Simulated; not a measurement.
These are results of an electronic-structure code, DFT PBE, scalar-relativistic, plane waves, PAW, not measurements. All cells share a 420 eV cutoff and Γ-centred k meshes spaced at most about 0.3 Å⁻¹ (about 0.25 or finer for metals, 2π included). Spin is collinear in cells that carry moments; the others ran without spin or lost their moments.

All energies are static (0 K, no zero-point motion).

Question: Which of these relaxed structures of CaRu2O4 is the lowest in energy?
A.
(no moments)
```xyz
7
Lattice="4.6030 0.0000 0.0000 0.0000 3.2163 0.0000 -0.0541 0.0000 5.7366" Properties=species:S:1:pos:R:3 pbc="T T T"
Ca   -0.0271    0.0000    2.8683
Ru    0.0000    0.0000    0.0000
Ru    2.3015    1.6081    0.0000
O     0.5590    1.6081    4.5203
O     3.9898    1.6081    1.2163
O     2.8750    0.0000    4.5435
O     1.6738    0.0000    1.1931
```

B.
(parallel moments up to 0.7 μB)
```xyz
14
Lattice="0.0000 4.4697 4.4697 4.4697 0.0000 4.4697 4.4697 4.4697 0.0000" Properties=species:S:1:pos:R:3 pbc="T T T"
Ca    4.4697    4.4697    4.4697
Ca    6.7046    6.7046    6.7046
Ru    1.1174    1.1174    1.1174
Ru    1.1174    3.3523    3.3523
Ru    3.3523    1.1174    3.3523
Ru    3.3523    3.3523    1.1174
O     5.4269    7.9823    5.4269
O     3.1921    5.7474    5.7474
O     5.4269    5.4269    7.9823
O     5.7474    3.1921    5.7474
O     7.9823    5.4269    5.4269
O     5.7474    5.7474    3.1921
O     3.1921    3.1921    3.1921
O     7.9823    7.9823    7.9823
```

Answer: A. The other, B, lies 13 meV/atom higher. Forms: A P2/m; B spinel type, Fd-3m. Counting O atoms around Ca and Ru (those within 1.25 times the shortest such distance or 1.15 times the sum of covalent radii, 1.27 where that leaves under three): A has Ca 6, Ru 6; B has Ca 4, Ru 6. Both come from invented guesses. The lowest form computed isn't among them: it has space group P2_1 (No. 4), 12.5 Å³/atom and lies 69 meV/atom below the best shown.

The k mesh leaves some 4 meV/atom of noise in the energy of each metallic cell. A magnetic state wasn't ruled out in cells without spin, among them P2/m. Another magnetic order may lie lower. Cells relaxed within their symmetry can be saddle points. Some types were kept out of the candidates beforehand, so the set may lack a known form.
